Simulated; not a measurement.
# Rb3Li2LaSi2: competing structures

Level of theory: DFT PBE, scalar-relativistic, plane waves, PAW. All cells share a 420 eV cutoff and Γ-centred k meshes spaced at most about 0.3 Å⁻¹ (about 0.25 or finer for metals, 2π included). No spin polarisation.

The zero of energy is the elements' standard structures at the same level; no fitted shifts are applied.

Temperature and zero-point effects are left out. Larger cells and other orderings weren't all tried, so the list isn't exhaustive.

Invented guesses were relaxed alike, and ends that match in structure were merged. ΔE counts from the first row. Coordination counts La, Li or Rb atoms around Si (for each partner element, those within 1.25 times its shortest distance or 1.15 times the sum of covalent radii, where it is the nearest in units of that sum or under 1.3; a plus sign parts groups by distance over the sum of covalent radii; a slash parts the counts of unlike sites).

```tsv
#	reached from	type and space group	atoms	Å³/atom	coordination	ΔE (meV/atom)	gap on mesh (eV)
1	a relaxed cell, shaken at random and relaxed again	P1 (No. 1)	8	44.8	Si 3+4/9	0	0.00
2	random cell	C2/m (No. 12)	8	47.9	Si 6	192	0.00
3	SrCa3Br2N2 type (Pm)	Pm (No. 6)	8	39.1	Si 2+5/6+1	210	0.00
4	random cell	P4mm (No. 99)	8	43.3	Si 1+4/5	351	0.00
```

The lowest: Space group P1 (No. 1), triclinic, a = 4.489 Å, b = 5.136 Å, c = 16.941 Å, α = 87.4°, β = 85.5°, γ = 67.1°. Around Rb on its first site lie 2 Rb at 4.49 Å and 10 Rb at 4.91–5.39 Å; Rb on its second site is surrounded by 4 Li at 3.57–3.99 Å, 2 Si at 3.67–3.76 Å, 2 Rb at 4.49 Å, 1 Si at 4.77 Å, 7 Rb at 4.98–5.37 Å, 2 Si at 5.15–5.24 Å, 3 Li at 5.34–5.64 Å and 1 La at 5.40 Å; Li on its first site is surrounded by 3 Si at 2.58–2.64 Å, 2 Li at 2.59–2.63 Å, 1 Si at 3.06 Å, 1 La at 3.12 Å, 1 Si at 3.36 Å, 1 La at 3.46 Å, 1 La at 3.69 Å and 1 Rb at 3.72 Å; around La lie 3 Si at 2.89–3.03 Å, 2 Li at 3.12–3.13 Å, 1 Si at 3.22 Å, 1 Si at 3.43 Å, 1 Li at 3.46 Å, 1 Li at 3.69 Å, 2 Rb at 4.35–4.36 Å, 2 La at 4.49 Å and 1 Rb at 4.66 Å; Si on its first site has 1 Si at 2.38 Å, 1 Li at 2.62 Å, 4 Li at 2.82–3.06 Å, 1 La at 3.22 Å, 1 Li at 3.36 Å, 1 La at 3.43 Å and 2 Rb at 3.67–3.76 Å; 3 more sites not described. Its energy over the elements is −0.11 eV/atom. Whether it is stable depends on the other phases of the system, which aren't compared here. An observed structure of this formula, if there is one, may be missing.

```cif
data_structure
_symmetry_space_group_name_H-M 'P1'
_symmetry_Int_Tables_number 1
_cell_length_a 4.4889
_cell_length_b 5.1360
_cell_length_c 16.9413
_cell_angle_alpha 87.422
_cell_angle_beta 85.506
_cell_angle_gamma 67.149
_cell_volume 358.78
loop_
_atom_site_label
_atom_site_type_symbol
_atom_site_symmetry_multiplicity
_atom_site_Wyckoff_symbol
_atom_site_fract_x
_atom_site_fract_y
_atom_site_fract_z
_atom_site_occupancy
Rb1 Rb 1 a 0.12695 0.18532 0.98054 1
Rb2 Rb 1 a 0.80815 0.75326 0.73291 1
Rb3 Rb 1 a 0.46533 0.62832 0.22419 1
Li1 Li 1 a 0.01811 0.48983 0.52653 1
Li2 Li 1 a 0.57163 0.31616 0.58956 1
La1 La 1 a 0.79041 0.04087 0.42249 1
Si1 Si 1 a 0.25378 0.95109 0.56559 1
Si2 Si 1 a 0.46564 0.63514 0.45819 1
```

The second: Space group C2/m (No. 12), monoclinic, a = 12.995 Å, b = 5.652 Å, c = 10.747 Å, β = 103.7°. Rb on a site of symmetry 2/m has 6 Rb at 4.30–4.54 Å; Li is surrounded by 2 Si at 2.59 Å, 2 Li at 2.83 Å, 2 La at 3.54 Å and 2 Rb at 3.76 Å; around La lie 4 Si at 3.07 Å, 4 Li at 3.54 Å and 4 Rb at 4.41 Å; Si has 1 Si at 2.41 Å, 2 Li at 2.59 Å, 2 La at 3.07 Å and 2 Rb at 3.49–3.69 Å; 1 more site not described. Counting La, Li or Rb atoms around Si, the first has Si 3+4/9 and the second has Si 6. The first and the second both hold Si–Si pairs. Cells relaxed within their symmetry can be saddle points.

```cif
data_structure
_symmetry_space_group_name_H-M 'C2/m'
_symmetry_Int_Tables_number 12
_cell_length_a 12.9949
_cell_length_b 5.6516
_cell_length_c 10.7470
_cell_angle_alpha 90.000
_cell_angle_beta 103.701
_cell_angle_gamma 90.000
_cell_volume 766.82
loop_
_atom_site_label
_atom_site_type_symbol
_atom_site_symmetry_multiplicity
_atom_site_Wyckoff_symbol
_atom_site_fract_x
_atom_site_fract_y
_atom_site_fract_z
_atom_site_occupancy
Rb1 Rb 2 a 0.00000 0.00000 0.00000 1
Rb2 Rb 4 i 0.82606 0.50000 0.21012 1
Li1 Li 4 f 0.75000 0.75000 0.50000 1
La1 La 2 c 0.00000 0.00000 0.50000 1
Si1 Si 4 i 0.57776 0.00000 0.45748 1
```

Some structure types and database cells were kept out of the candidates from the start, so a known form may be missing.
